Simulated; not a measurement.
The calculation used an electronic-structure code, DFT PBE, scalar-relativistic, plane waves, PAW. All cells share a 420 eV cutoff and Γ-centred k meshes spaced about 0.3 Å⁻¹ or finer (0.25 for metals, 2π included). No spin polarisation.

These are static total energies at zero pressure.

Compare these two cells of Ga2SeS3, each relaxed at this level.

A.

```yaml
crystal:
  lattice:
    - [-1.84069, 1.84069, 8.43343]
    - [1.84069, -1.84069, 8.43343]
    - [1.84069, 1.84069, -8.43343]
  atoms:
    - { symbol: Ga, position: [0.82696, 0.82696, 0.00000] }
    - { symbol: Ga, position: [0.17304, 0.17304, 0.00000] }
    - { symbol: Se, position: [0.50000, 0.50000, 0.00000] }
    - { symbol: S, position: [0.67814, 0.67814, 0.00000] }
    - { symbol: S, position: [0.00000, 0.00000, 0.00000] }
    - { symbol: S, position: [0.32186, 0.32186, 0.00000] }
```

B.

```yaml
crystal:
  lattice:
    - [3.56871, 0.00000, 0.00000]
    - [-1.78436, 3.09060, 0.00000]
    - [0.00000, 0.00000, 14.77031]
  atoms:
    - { symbol: Ga, position: [0.33333, 0.66667, 0.11695] }
    - { symbol: Ga, position: [0.33333, 0.66667, 0.28411] }
    - { symbol: Se, position: [0.00000, 0.00000, 0.63348] }
    - { symbol: S, position: [0.00000, 0.00000, 0.77182] }
    - { symbol: S, position: [0.66667, 0.33333, 0.04196] }
    - { symbol: S, position: [0.66667, 0.33333, 0.35968] }
```

Task: Which would you expect to be lower, and how large is the difference?

Result: B is lower, by 201 meV/atom. A has space group I4/mmm (No. 139), 19.0 Å³/atom and no gap on its mesh; B has space group P3m1 (No. 156), 27.2 Å³/atom and no gap. Counting S atoms around Ga and Se (those within 1.25 times the shortest such distance or 1.15 times the sum of covalent radii; a plus sign parts nearer from farther groups), A has Ga 5+1, Se 4+2 and B has Ga 3, Se 1. Both come from trial cells of a structure search, whose lowest cell (P1, 27.8 Å³/atom) lies 46 meV/atom below the lower of the two.

No dispersion correction is applied, so the spacing and binding between layers, chains or molecules are poorly described (P3m1), and this can change margins and order among such cells. With atoms moved at random, B (by 46 meV/atom) fell into a lower structure. A had no clear such test and can be a saddle point. Some structure types and database cells were kept out of the candidates from the start, so a known form may be missing.

Wall-clock times, where recorded: PBE cell relaxation (3 runs, 6 to 12 atoms), 1.7 to 5.9 min each on 1 to 4 threads; PBE phonon run, 12 min on 3 threads. They ran on Intel Xeon Platinum 8259CL (Skylake/Cascade Lake). Launch command of the longest: `dft run input.yaml --threads 3 --pin off --max-ram 7680MiB --backend cpu --events-out ev --progress --plain --runs-dir out`. Each time covers all that its run computed. The hosts were shared, so the times are rough. The program was a development build.
